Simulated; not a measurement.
All numbers below come from an electronic-structure code, DFT PBE, scalar-relativistic, plane waves, PAW. All cells share a 420 eV cutoff and Γ-centred k meshes spaced at most about 0.3 Å⁻¹ (2π included). No spin polarisation.

These are static total energies at zero pressure.

Task: Order these relaxed structures of AlH₇ by energy, lowest first, with the energy over the lowest of them.
1.

```xyz
8
Lattice="2.5999 0.0000 0.0000 -0.2520 6.8932 0.0000 -0.2054 -3.2736 6.3383" Properties=species:S:1:pos:R:3 pbc="T T T"
Al    0.8705    2.0175    3.4741
H     1.1122   -1.8251    5.8702
H     1.4035    5.1073    0.8051
H     1.0503    5.7166    1.0630
H     1.4589   -1.7279    5.2123
H     2.1709    1.2541    4.4220
H     2.1710    3.2177    3.2765
H     0.8697    1.2192    2.1070
```

2.

```xyz
16
Lattice="4.6844 0.0000 0.0000 0.9266 7.9455 0.0000 0.8220 3.8356 7.0590" Properties=species:S:1:pos:R:3 pbc="T T T"
Al    5.3923    7.5340    0.2369
Al    3.0502    7.5316    0.2345
H     3.7719    7.5498    4.5589
H     3.3652    7.0605    4.9575
H     1.4405    9.4814    3.9183
H     5.6236    9.6645    3.3900
H     0.9854    4.6443    3.7671
H     1.3956    5.1397    3.3787
H     3.3803    3.5868    0.9774
H     2.8338    3.3001    1.4052
H     2.6997   10.7839    6.1106
H     0.9532    0.9053    0.3209
H     4.1165    4.1575    6.1971
H     1.8797    6.7999    1.3332
H     4.2207    8.1144    1.4207
H     4.2223    6.2151    0.1471
```

Result: 2 (0 meV/atom), 1 (18 meV/atom). Forms: cell 2 P1; cell 1 P1. Counting H atoms around Al (those within 1.25 times the shortest such distance or 1.15 times the sum of covalent radii, 1.27 where that leaves under three; a plus sign parts nearer from farther groups): cell 2 has Al 6; cell 1 has Al 1+4. Cell 2 and cell 1 both hold H–H pairs as short as in free H₂ molecules. Origin: cell 1 and cell 2, each invented, then shaken at random and relaxed again. Even the lowest of the cells shown lies +0.07 eV/atom against the elements.

Weakly bound directions are ill-defined at this level, which has no dispersion term (P1 at 16.4 Å³/atom, P1 at 14.2 Å³/atom), and this can change margins and order among such cells. With hydrogen, zero-point motion can shift such differences by 10 meV/atom or more. Cells relaxed within their symmetry can be saddle points. Some candidate types were left out of the draw beforehand, so a known form may be missing.
